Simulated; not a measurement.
## Al and Ga on the sites of fcc: ordering energies of Al5Ga

These are results of an electronic-structure code, DFT PBE, scalar-relativistic, plane waves, PAW, not measurements. Settings: cutoff 420 eV, Γ-centred meshes spaced at most about 0.3 Å⁻¹, and about 0.25 Å⁻¹ or finer for metals (2π included), Gaussian smearing. No spin polarisation.

These are static total energies at zero pressure. Each row is a relaxed arrangement of Al and Ga on shared sites of the fcc type. The column n gives the unlike atoms among the 12 nearest shared sites, averaged over those sites; energies count from the lowest row.

```tsv
row	space group	source	atoms	n (of 12)	V (Å³/atom)	gap on mesh (eV)	ΔE (meV/atom)
1	P-3m1 (No. 164)	invented	6	2.00	16.78	0	0.0
2	P4/mmm (No. 123)	invented	6	2.67	16.79	0	?
3	C2/m (No. 12)	invented	6	4.00	16.75	0	13.6
4	Cmmm (No. 65)	invented	6	4.00	16.75	0	9.1
```

The cell of row 2:

```
Al Ga
1.0
     2.84176    0.00000    0.00000
     0.00000    2.84176    0.00000
     0.00000    0.00000   12.47555
Al Ga
5 1
Direct
  0.50000 0.50000 0.16959
  0.00000 0.00000 0.33425
  0.50000 0.50000 0.83041
  0.00000 0.00000 0.66575
  0.50000 0.50000 0.50000
  0.00000 0.00000 0.00000
```

Question: Estimate the missing energy, and say where the row ranks.

Answer: 6.7 meV/atom, above row 1 and level, within the noise, with row 4. The energy rises with n on the whole, though n alone doesn't fix it. Row 2: Al on a site of symmetry 4mm has 8 Al at 2.84–2.87 Å and 4 Ga at 2.92 Å; Al on a second site of symmetry 4mm has 12 Al at 2.84–2.88 Å; around Al on a site of symmetry 4/mmm lie 12 Al at 2.84–2.88 Å; around Ga lie 4 Ga at 2.84 Å and 8 Al at 2.92 Å.

For metals, differences of a few meV/atom aren't resolved. The one arrangement computed on the hcp type lies 38 meV/atom higher than the lowest row. Only small cells were tried; in real samples the shared sites are often disordered. Some types were kept out of the candidates beforehand, so the set may lack a known form.
